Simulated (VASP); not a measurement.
Hf3Te:

```
Hf Te
1.0
     4.87272    0.00000    0.00000
     0.00000    4.87272    0.00000
     0.00000    0.00000    4.87272
Hf Te
3 1
Direct
  0.50000 0.00000 0.00000
  0.00000 0.50000 0.00000
  0.00000 0.00000 0.50000
  0.00000 0.00000 0.00000
```

The cell was built by a generator and needn't be a form met in nature.

* Program: VASP 6.6.1
* Task: relaxation of cell and atoms
* Functional: PBE
* Potentials or basis: VASP PAW PBE potentials, release 64 (Hf_pv, Te)
* Cutoff: 600 eV
* k mesh: 4 × 4 × 4
* Occupations: gaussian, width 0.1 eV
* Spin: no spin polarisation

At the start: pressure 26.3 GPa; volume 28.92 Å³/atom.

**Question.** How do energy, volume and symmetry change on relaxing?

**Answer.** Over 5 steps the energy falls by 543.1 meV/atom and the volume is 37.19 Å³/atom (+28.6 %); space group Pm-3m (No. 221, to 0.05 Å).

The path:
| step | energy change (eV) | largest force (eV/Å) | pressure (GPa) | volume (Å³) |
| --- | --- | --- | --- | --- |
| 1 | 0.0000 | 0.0000 | 26.30 | 115.69 |
| 2 | 0.4369 | 0.0000 | -8.37 | 214.77 |
| 3 | -2.1632 | 0.0000 | -1.05 | 151.56 |
| 4 | -2.1716 | 0.0000 | -0.33 | 149.62 |
| 5 | -2.1724 | 0.0000 | 0.01 | 148.77 |

Final structure:
```
Hf Te
1.0
     5.29875    0.00000    0.00000
     0.00000    5.29875    0.00000
     0.00000    0.00000    5.29875
Hf Te
3 1
Direct
  0.50000 0.00000 0.00000
  0.00000 0.50000 0.00000
  0.00000 0.00000 0.50000
  0.00000 0.00000 0.00000
```

Caveat: the volume moved by over 15 % at a fixed basis, so the end points are rough.

Timing: the PBE cell relaxation behind this (4 atoms in its input) took 5.7 min (wall time) on one MPI rank of Intel Xeon Platinum 8259CL (Skylake/Cascade Lake). Launch command: `mpirun -np 1 vasp_std > vasp.out`. The host was shared with other jobs, which can slow a run.
